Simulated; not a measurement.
## BaTiO₃ under strain: Electric field gradients

The cell is an entry of the Crystallography Open Database (COD), relaxed with PBE at fixed cell and then changed (z compressed by 2 %, ions relaxed).

```
Ba Ti O
1.0
     2.82767    1.63255    2.27138
    -2.82767    1.63255    2.27138
     0.00000   -3.26511    2.27138
Ba Ti O
1 1 3
Cartesian
  0.0000 0.0000 -0.0020
  0.0000 0.0000 3.3395
  0.0000 1.6154 2.3429
  -1.3990 -0.8077 2.3429
  1.3990 -0.8077 2.3429
```

Sites (sets of like atoms) are named by element and the number of their first atom in this list.

All values are calculated (DFT, PBE, plane waves and PAW, scalar-relativistic, 420 eV cutoff, Γ-centred 8×8×8 k-points, Fermi–Dirac smearing 0.02 eV), not measured.

C_Q = eQV_zz/h, which is 24.18 MHz for Q = 1 b and V_zz = 10²¹ V/m²; η = (V_xx − V_yy)/V_zz. Directions are in the Cartesian axes of the cell vectors above, for the atom listed; none is given where the gradient is under 0.02 or η is above 0.95.

**Question.** Give the quadrupolar parameters of the distinct sites.

**Answer.** 

| site | first atom | first shell | V_zz (10²¹ V/m²) | η | direction of V_zz (x, y, z) |
| --- | --- | --- | --- | --- | --- |
| Ba | 1 | 12 O at 2.75–2.85 Å | -1.27 | 0.00 | 0.00 0.00 1.00 |
| Ti | 2 | 6 O at 1.90–2.08 Å | 1.18 | 0.00 | 0.00 0.00 1.00 |
| O | 3 | 2 Ti at 1.90–2.08 Å, angle 174°; also 4 Ba at 2.75–2.85 Å | 2.20 | 0.01 | 0.00 0.83 -0.55 |

An axis of threefold or higher order runs through Ba and Ti, so V_zz lies along it and η is zero. At O V_zz points along the line of its two bonds (within 2°).

Without spin–orbit coupling (the program notes it for Ba) the gradients can shift by some per cent, and by up to a factor of two, as the program warns. At this changed cell the PBE pressure is 7 GPa.

The relaxation (8 steps) took 62 s of wall time (58 s of CPU time) and 0.56 GiB at its peak, on 1 thread of Intel Xeon Platinum 8488C (Sapphire Rapids) (x86_64; 16 cores open to the job, memory cap 3.0 GiB, no GPU), a shared host with a load of 0.4 a core.
